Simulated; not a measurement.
All numbers below come from an electronic-structure code, DFT PBE, scalar-relativistic, plane waves, PAW. All cells share a 420 eV cutoff and Γ-centred k meshes spaced at most about 0.3 Å⁻¹ (2π included). No spin polarisation in the final relaxations.

All energies are static (0 K, no zero-point motion).

Compare these two cells of BeH2, each relaxed at this level.

1.

```
Be H
1.0
    -2.01959    2.01959    3.03555
     2.01959   -2.01959    3.03555
     2.01959    2.01959   -3.03555
Be H
2 4
Direct
  0.00000 0.00000 0.00000
  0.75000 0.25000 0.50000
  0.70881 0.12500 0.08381
  0.37500 0.29119 0.41619
  0.04119 0.62500 0.91619
  0.87500 0.95881 0.58381
```

2.

```
Be H
1.0
     2.73859   -4.64609    0.00000
     2.73859    4.64609    0.00000
     0.00000    0.00000    5.05882
Be H
4 8
Direct
  0.75000 0.25000 0.36051
  0.25000 0.75000 0.63949
  0.00000 0.00000 0.00000
  0.50000 0.50000 0.00000
  0.00000 0.50000 0.50000
  0.50000 0.00000 0.50000
  0.87824 0.12176 0.20903
  0.62176 0.37824 0.20903
  0.12176 0.87824 0.79097
  0.37824 0.62176 0.79097
  0.25000 0.25000 0.00000
  0.75000 0.75000 0.00000
```

Task: Which is lower in energy, and by how much?

Result: Cell 1 is lower, by 0.31 eV/atom. Cell 1 has space group I-42d (No. 122), 8.3 Å³/atom and a gap of 4.75 eV on its mesh; cell 2 has space group Cmme (No. 67), 10.7 Å³/atom and a gap of 1.63 eV. Counting H atoms around Be (those within 1.25 times the shortest such distance or 1.15 times the sum of covalent radii; a plus sign parts nearer from farther groups; a slash parts the counts of unlike sites), cell 1 has Be 4 and cell 2 has Be 2+2/4. The denser one is the lower, and pressure would at first widen the difference. In cell 1, Be is surrounded by 4 H at 1.43 Å; H is surrounded by 2 Be at 1.43 Å. In cell 2, Be on a site of symmetry mm2 is surrounded by 2 H at 1.42 Å and 2 H at 1.54 Å; Be on a site of symmetry 2/m is surrounded by 2 H at 1.37 Å and 2 H at 1.55 Å; H on a site of symmetry 2/m has 2 Be at 1.54 Å; 2 more sites not described. Both come from invented guesses. The part of the Crystallography Open Database at hand lists BeH2 in space group No. 72, which no cell shown has.

Kohn–Sham gaps at this level usually fall short of measured ones. With hydrogen, zero-point motion can shift such differences by 10 meV/atom or more. With atoms moved at random, I-42d came back. Other cells relaxed within their symmetry can be saddle points.

Of two of the runs behind this (PBE cell relaxation; inputs of 6 to 12 atoms), the shorter took 12 s of wall time and the longer 27 s, on one thread of Arm Neoverse V1. Launch command: `dft run input.yaml --threads 1 --pin off --max-ram 2560MiB --backend cpu --events-out ev --progress --plain --runs-dir out`. The hosts were shared with other jobs. The program was a development build.
